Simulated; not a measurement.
CuO, settings compared

Input:

```yaml
crystal:
  lattice:
    - [2.09325581, 2.09325581, 0.0]
    - [-2.09325581, 2.09325581, 0.0]
    - [0.0, 0.0, 4.18651162]
  atoms:
    - { symbol: Cu, position: [0.0, 0.0, 0.0] }
    - { symbol: Cu, position: [0.5, 0.5, 0.5] }
    - { symbol: O, position: [0.0, 0.0, 0.5] }
    - { symbol: O, position: [0.5, 0.5, 0.0] }
kpoints:
  mp_grid: { grid: [6, 6, 4], shift: [0, 0, 0] }
magnetization:
  spin_polarized: true
scf:
  occupations: { method: gaussian, width: 0.0337 }
hamiltonian:
  pseudopotentials: { kind: paw }
  xc: pbe
  hubbard:
    projectors: all-electron-ortho-atomic
    sites: [{ species: Cu, l: d, u_eff: 2.74 }]
basis:
  ecutwfc: 420
output:
  forces: true
  stress: true
  eigenvalues: true
```

The command:

```bash
dft run input.yaml --threads 1 --pin off --max-ram 2560MiB --backend cpu --events-out ev --progress --plain --runs-dir out
```

Origin of the cell: a known structure type with other elements, at an estimated volume, so it need not be a known compound.

Output of this run (shortened):

```
Cu: projections on atomic orbitals take those of the free atom [Ne] 3s2 3p6 3d10 4s1, of charge +0.00 (hamiltonian.pseudopotentials.projection_atoms); the dataset's partial waves leave at mos […]
O: projections on atomic orbitals take those of the free atom [He] 2s2 2p4, of charge +0.00 (hamiltonian.pseudopotentials.projection_atoms); the dataset's partial waves leave at most 1.9e-8 o […]
Pseudopotentials: kind: paw
Pseudopotential: Cu, paw, valence charge 19, recommended cutoff 420 eV (normal), Cu.paw
Pseudopotential: O, paw, valence charge 6, recommended cutoff 420 eV (normal), O.paw
Functional definition: PBE
  exchange = pbe_x(kappa = kappa, mu = beta*pi^2/3)
  correlation = pbe_c(beta = beta)
Crystal: 4 atoms, lattice volume = 36.688 Å³
Basis set: ecut = 420 eV, 681 PW (Γ), exchange–correlation on 40×40×60 points (8 copies of the dense FFT grid, shifted against one another)
Bands: 30, of which v1, the nominal top of the filled ones, is band 25 counted from 1 (24 counted from 0)
Symmetry: 32 space group operations
[… 7 lines left out …]
Initial density: superposition of atomic densities (chi_scale 0.1, normalization cell, long waves kept (reshape's long-wave potential 0.00 eV rms))
Functional: x = pbe(κ = 0.804, μ = 0.219515), c = pbe(β = 0.066725)
SCF iter   1: F=—  HF=-14380.355720 eV  Δρ=4.00e-2  dr2=1.51e0  dr2_m=0.00e0  M=0.000 μB ∫|m|=0.000 μB
SCF iter   2: F=—  HF=-14379.462598 eV  Δρ=8.88e-2  dr2=8.47e-2  dr2_m=2.16e0  M=2.014 μB ∫|m|=2.014 μB
SCF iter   3: F=—  HF=-14380.056945 eV  Δρ=3.43e-2  dr2=7.85e-2  dr2_m=1.89e-1  M=1.278 μB ∫|m|=1.327 μB  defer=1
SCF iter   4: F=—  HF=-14380.255319 eV  Δρ=2.35e-2  dr2=5.12e-2  dr2_m=8.64e-2  M=1.277 μB ∫|m|=1.322 μB  defer=34
SCF iter   5: F=—  HF=-14380.528829 eV  Δρ=1.58e-2  dr2=1.22e-1  dr2_m=8.63e-3  M=1.308 μB ∫|m|=1.343 μB  defer=34
[… 3 lines left out …]
SCF iter   9: F=—  HF=-14380.508225 eV  Δρ=2.48e-4  dr2=1.57e-5  dr2_m=6.51e-6  M=1.288 μB ∫|m|=1.316 μB  defer=44
SCF iter  10: F=—  HF=-14380.508234 eV  Δρ=1.55e-4  dr2=2.82e-6  dr2_m=4.56e-6  M=1.285 μB ∫|m|=1.313 μB  defer=44
SCF iter  11: F=—  HF=-14380.508241 eV  Δρ=1.01e-4  dr2=3.99e-6  dr2_m=5.95e-7  M=1.280 μB ∫|m|=1.307 μB  defer=44
SCF iter  12: F=—  HF=-14380.508242 eV  Δρ=1.77e-5  dr2=1.43e-7  dr2_m=2.28e-8  M=1.279 μB ∫|m|=1.306 μB  defer=44
SCF iter  13: F=-14380.508242 eV  HF=-14380.508242 eV  Δρ=5.21e-6  dr2=8.63e-9  dr2_m=2.86e-9  M=1.278 μB ∫|m|=1.306 μB
SCF 1 converged in 13 iterations: F = -14380.508242 eV  dr2 = 8.63e-9
SCF converged after 13 iterations
Magnetization: 1.2785 μB (25.6392 up, 24.3608 down)
Absolute magnetization: 1.3034 μB (∫|ρ↑−ρ↓|, with the PAW one-centre terms)
Spin contamination: 0.0035 ħ² per cell (⟨S²⟩ above its minimum at these occupations)
Per-site moments (μB) at R_I (Å): [(0.385291, 0.863468), (0.385291, 0.863468), (0.248259, 0.863468), (0.248259, 0.863468)]
Free energy (F): -14380.508242 eV
Harris-Foulkes:  -14380.508242 eV  (|F-HF|=1.09e-9)
Internal energy: -14380.506192 eV  (E = F + TS)
E sigma→0 (E₀):  -14380.507217 eV
Entropy (-TS):   -0.002050 eV (-0.512 meV/atom)
Fermi energy:    13.480101 eV
--- Per-component energies (eV) ---
  E_band       = -775.747928
  E_kinetic    = 944.316378
  E_local      = -9074.305936  (includes V_loc(G=0)·N_el)
  E_nonlocal   = 891.159463
  E_hartree    = 3945.444505
  E_xc         = -323.424705
  E_vxc        = -415.277317  (∫ρ·V_xc dr)
  E_hubbard    = 1.179139  (on-site DFT+U / exact-exchange correction)
  E_vhub       = -23.600546  (the Hubbard potential's part of the band-sum identity)
  E_paw        = -3649.691795  (= ΣΔE_a)
  E_vpaw       = -988.943227  (= ΣTr[D̂ρ^β])
  E_aug_tail   = 0.004733  (compensation charges beyond the density's cutoff)
  E_ewald      = -7115.187974
  E_smearing   = -0.002050  (= −TS)
[… 3 lines left out …]
  atom   1  Cu     0.000000    -0.000000     0.000000
  atom   2  Cu    -0.000000    -0.000000     0.000000
  atom   3  O      0.000000    -0.000000     0.000000
  atom   4  O     -0.000000    -0.000000     0.000000
  max |Σ_I F_I| component: 0.0 eV/Å
--- Stress (GPa, compression-positive) ---
       11.010100       0.000000       0.000000
        0.000000      11.010100       0.000000
        0.000000       0.000000       7.935964
  P = ⅓ Tr σ = 9.9854 GPa (99.854 kbar)
Occupation matrices written to <dir>
```

The same input was run again with these changes:

1. `scf.n_extra_bands` default → 2
2. `scf.algorithm` default → direct_min; `scf.mixing.algorithm` default → broyden; `scf.mixing.beta` default → 0.05; `hamiltonian.pseudopotentials` { kind: paw } → { kind: nc }
3. `accuracy` default → medium; `scf.convergence.dr2_threshold` default → 1.0e-06
4. `scf.convergence.dr2_threshold` default → 1.0e-08; `kpoints.mp_grid.shift` [0, 0, 0] → [0.5, 0.5, 0.5]

```csv
run,end,SCF iterations,P (GPa),max force component (eV/Å),moment (μB),ΔE(σ→0) (meV/atom)
base,converged,13,9.99,0.000,1.28,0
1,converged,14,9.99,0.000,1.28,0.00
2,converged,13,-17.23,0.000,0.64,–
3,converged,12,9.99,0.000,1.28,0.00
4,converged,13,8.94,0.000,0.44,-20.71
```

Energies are compared only where functional, datasets, charge and starting cell are the same.

Caveats of the base run: one start, so the magnetic state may not be the lowest; spin is on but no moment was typed; the k mesh is coarse if the cell is a metal.

Run 2: the cutoff lies below the datasets' advice.
Run 3: the SCF threshold is loose for forces.

The base run ran for 5.8 s on 1 thread of Intel(R) Xeon(R) Platinum 8559C (Emerald Rapids), on a shared host, peak memory 0.41 GiB, from the program's own first density.
